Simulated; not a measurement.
Computed with DFT PBE, scalar-relativistic, plane waves, PAW. All cells share a 420 eV cutoff and Γ-centred k meshes spaced at most about 0.3 Å⁻¹ (about 0.25 or finer for metals, 2π included). No spin polarisation.

All energies are static (0 K, no zero-point motion). All are two-dimensional sheets, periodic along a and b, with vacuum along c.

**Question.** Order these relaxed structures of GaAs by energy, lowest first, with the energy over the lowest of them.
A.

```
Ga As
1.0
     4.09332    0.00000    0.00000
    -2.04666    3.54492    0.00000
     0.00000    0.00000   23.80000
Ga As
1 1
Cartesian
  0.0000 2.3633 7.0000
  0.0000 0.0000 7.0000
```

B.

```
Ga As
1.0
     5.09337    0.00000    0.00000
     0.00000    5.09337    0.00000
     0.00000    0.00000   24.65723
Ga As
2 2
Direct
  0.50000 0.00000 0.31255
  0.00000 0.50000 0.29579
  0.00000 0.00000 0.30417
  0.50000 0.50000 0.30417
```

C.

```
Ga As
1.0
     4.02667    0.00000    0.00000
    -2.01333    3.48720    0.00000
     0.00000    0.00000   33.49817
Ga As
2 2
Direct
  0.00000 0.00000 0.24082
  0.00000 0.00000 0.32638
  0.33333 0.66667 0.22032
  0.66667 0.33333 0.34687
```

D.

```
Ga As
1.0
     4.04432    0.00000    0.00000
    -2.02216    3.50249    0.00000
     0.00000    0.00000   25.06288
Ga As
1 1
Direct
  0.33333 0.66667 0.28771
  0.66667 0.33333 0.31079
```

**Answer.** C (0 meV/atom), D (33 meV/atom), A (94 meV/atom), B (305 meV/atom). Forms: C p-3m1; D p3m1; A p-6m2; B p4/nmm. Counting As atoms around Ga (those within 1.25 times the shortest such distance or 1.15 times the sum of covalent radii): C has Ga 3; D has Ga 3; A has Ga 3; B has Ga 4. All come from invented guesses.

Cells relaxed within their symmetry can be saddle points. Some types were kept out of the candidates beforehand, so the set may lack a known form.
